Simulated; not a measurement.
# SiC: a single-point run

Aim: a sound single-point run of SiC. The structure is shown as the input types it. The cell is built on a prototype (CsCl type) and needn't be the phase found in nature.

Computed with an electronic-structure code (density functional or hybrid calculation with the settings of its input, plane waves (as first typed), unless a step's input says otherwise).

5 further runs of the same task are left out: 1 for a known fault of the program, 4 that didn't finish.

## 1. The structure to begin with

Symmetry: Pm-3m, No. 221, cubic system. The conventional cell has a = 2.620 Å, b = 2.620 Å, c = 2.620 Å, α = 90.00°, β = 90.00°, γ = 90.00°. Around Si (site symmetry m-3m) lie 8 C at 2.27 Å. C (site symmetry m-3m) has 8 Si at 2.27 Å as nearest neighbours.

Structure file:

```cif
data_structure
_symmetry_space_group_name_H-M 'Pm-3m'
_symmetry_Int_Tables_number 221
_cell_length_a 2.6201
_cell_length_b 2.6201
_cell_length_c 2.6201
_cell_angle_alpha 90.000
_cell_angle_beta 90.000
_cell_angle_gamma 90.000
_cell_volume 17.99
loop_
_atom_site_label
_atom_site_type_symbol
_atom_site_symmetry_multiplicity
_atom_site_Wyckoff_symbol
_atom_site_fract_x
_atom_site_fract_y
_atom_site_fract_z
_atom_site_occupancy
Si1 Si 1 a 0.00000 0.00000 0.00000 1
C1 C 1 b 0.50000 0.50000 0.50000 1
```

## 2. The run

input.yaml

```yaml
crystal:
  lattice:
    - [2.620122866, 0.0, 0.0]
    - [0.0, 2.620122866, 0.0]
    - [0.0, 0.0, 2.620122866]
  atoms:
    - { symbol: Si, position: [0.0, 0.0, 0.0] }
    - { symbol: C, position: [0.5, 0.5, 0.5] }
kpoints:
  mp_grid: { grid: [4, 4, 4] }
hamiltonian:
  xc: hse06
scf:
  occupations: { method: fermi_dirac, width: 0.02 }
  n_extra_bands: 4
  max_iter: 50
output:
  forces: true
  stress: true
  eigenvalues: true
basis:
  ecutwfc: 160
```

On the command line:

```console
$ dft run input.yaml --threads 4 --pin off --max-ram 3686MiB --backend cpu --events-out ev --progress --plain --runs-dir out
```

Q: Will this input give a usable result? If not, why, and what should change?

The run converged and reported no error, with warnings (cutoff below recommended, filled band counts differ across k points, stress exchange threshold loose). Its log warns: «basis.ecutwfc = 160 eV is below the records' recommended 420 eV ...»

Look at the input: basis.ecutwfc is 160. The cutoff lies far under what these potentials need. The potentials' recommended cutoff is 420 eV.

To check: delete basis.ecutwfc (the default then holds).

Timing: of two timed runs behind this (inputs of 2 atoms), the shorter took 8.3 s of wall time and the longer 14 s, on 4 threads (processor not recorded). For example: HSE06 single point, 14 s. The program was a development build.
